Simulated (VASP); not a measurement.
# Fe: single point with PBE

Crystal: Fe.

```
Fe
1.0
     3.31321    0.00000    0.00000
    -1.65660    2.86932    0.00000
     0.00000    0.00000    3.76531
Fe
3
Direct
  0.21700 0.00000 0.16667
  0.00000 0.21700 0.83333
  0.78300 0.78300 0.50000
```

The cell was built by a generator and needn't be a form met in nature.

```json
{"Program": "VASP 6.6.1", "Task": "single point", "Functional": "PBE", "Potentials or basis": "VASP PAW PBE potentials, release 64 (Fe)", "Cutoff": "520 eV", "k mesh": "6 × 6 × 6", "Occupations": "gaussian, width 0.1 eV", "Spin": "collinear spin, typed start", "Starting moments": "[4.0, 4.0, 4.0] μB"}
```

The pressure is 42.1 GPa. The largest force is 8.295 eV/Å and the band gap on the k mesh is none (metal or under the smearing width). The net moment is 0.00 μB per cell and the valence electrons inside the program's atomic spheres are Fe 7.85.

Forces in eV/Å, atoms in the order of the input:
```
Fe   8.295  0.000  0.000
Fe  -4.148  7.184  0.000
Fe  -4.148 -7.184  0.000
```

Stress tensor (GPa, compression positive):
```
28.29  0.00  0.00
 0.00 28.29  0.00
 0.00  0.00 69.71
```

Levels at points of the mesh, in eV from the Fermi level:
Spin up:
```tsv
k point	band 8	band 9	band 10	band 11	band 12	band 13	band 14	band 15	band 16	band 17
(0.00, 0.00, 0.00)	-1.60	-1.60	-1.25	-0.44	-0.44	1.35	1.35	1.60	1.77	5.66
(0.50, 0.00, 0.00)	-2.15	-1.59	-0.74	-0.56	-0.13	0.06	0.62	0.80	1.90	2.04
(0.00, 0.00, 0.50)	-3.12	-1.94	-1.47	-0.53	-0.53	0.88	0.88	1.70	2.27	2.27
(0.50, 0.00, 0.50)	-1.63	-1.15	-0.96	-0.42	-0.30	0.26	0.41	1.35	1.56	2.42
```
Spin down:
```tsv
k point	band 9	band 10	band 11	band 12	band 13	band 14	band 15	band 16
(0.00, 0.00, 0.00)	-1.60	-1.25	-0.44	-0.44	1.35	1.35	1.60	1.77
(0.50, 0.00, 0.00)	-1.59	-0.74	-0.56	-0.13	0.06	0.62	0.80	1.90
(0.00, 0.00, 0.50)	-1.94	-1.47	-0.53	-0.53	0.88	0.88	1.70	2.27
(0.50, 0.00, 0.50)	-1.15	-0.96	-0.42	-0.30	0.26	0.41	1.35	1.56
```

It took 78 s on 1 thread of Intel(R) Xeon(R) Platinum 8488C (Sapphire Rapids) (shared host), peak memory 0.19 GiB.

Caveat: the k mesh is coarse (spacing up to 0.36 Å⁻¹), so the values aren't converged; the starting moments collapsed, and a magnetic state may lie lower; the pressure on the cell as given is tens of GPa; forces of over 1 eV/Å show positions far from the minimum, so gaps and moduli don't describe the material at rest.
